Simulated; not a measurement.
**Guessed and relaxed cells of CdIn₂O₄**

The guess for CdIn₂O₄ was proposed by analogy with related compounds (Fd-3m, No. 227). Its size is a guess.

start.cif

```cif
data_structure
_symmetry_space_group_name_H-M 'Fd-3m:1'
_symmetry_Int_Tables_number 227
_cell_length_a 9.2700
_cell_length_b 9.2700
_cell_length_c 9.2700
_cell_angle_alpha 90.000
_cell_angle_beta 90.000
_cell_angle_gamma 90.000
_cell_volume 796.60
loop_
_atom_site_label
_atom_site_type_symbol
_atom_site_symmetry_multiplicity
_atom_site_Wyckoff_symbol
_atom_site_fract_x
_atom_site_fract_y
_atom_site_fract_z
_atom_site_occupancy
Cd1 Cd 8 a 0.50000 0.00000 0.50000 1
In1 In 16 d 0.37500 0.87500 0.12500 1
O1 O 32 e 0.86300 0.13700 0.13700 1
```

The calculation used DFT PBE, scalar-relativistic, plane waves, PAW. Cutoff 420 eV, Gaussian smearing, Γ-centred meshes. Cell and atoms relax first on a coarse mesh, the cell is then made exact in the group found at 0.06 to 0.08 Å, and last on a converged mesh; the steps can't lower the symmetry of their start. No spin polarisation.

end.cif

```cif
data_structure
_symmetry_space_group_name_H-M 'Fd-3m:1'
_symmetry_Int_Tables_number 227
_cell_length_a 9.3162
_cell_length_b 9.3162
_cell_length_c 9.3162
_cell_angle_alpha 90.000
_cell_angle_beta 90.000
_cell_angle_gamma 90.000
_cell_volume 808.56
loop_
_atom_site_label
_atom_site_type_symbol
_atom_site_symmetry_multiplicity
_atom_site_Wyckoff_symbol
_atom_site_fract_x
_atom_site_fract_y
_atom_site_fract_z
_atom_site_occupancy
Cd1 Cd 8 a 0.50000 0.00000 0.50000 1
In1 In 16 d 0.37500 0.87500 0.12500 1
O1 O 32 e 0.86198 0.13802 0.13802 1
```

The symmetry stays Fd-3m (No. 227). The end has the spinel type. The volume per atom grows by 1.5 %, from 14.2 to 14.4 Å³. The shortest distance goes from 2.20 Å (Cd–O) to 2.21 Å (In–O).

| Quantity | Value |
| --- | --- |
| Volume per atom | 14.44 Å³ |
| Density | 6.67 g/cm³ |
| Formation energy | −1.434 eV/atom |
| Gap on the 6×6×6 mesh of the 14-atom cell | 0.92 eV |

Formation energies are uncorrected and refer to the elements' standard structures at the same level (O₂ as a molecule). Whether it is stable depends on the other phases of the system, which aren't compared here.

The last run used Gaussian smearing of 0.02 eV. Kohn–Sham gaps at this level usually fall short of measured ones. A later test with randomly moved atoms came back to the same energy, though modes that don't fit the test's cell weren't probed.

Of two of the runs behind this (PBE cell relaxation; inputs of 14 atoms), the shorter needed 7.4 s of wall time and the longer 27 s, on one thread of Intel Xeon 6975P-C (Granite Rapids). Launch command: `dft run input.yaml --threads 1 --pin off --max-ram 2560MiB --backend cpu --events-out ev --progress --plain --runs-dir out`. The hosts were shared, and the program was a development build.
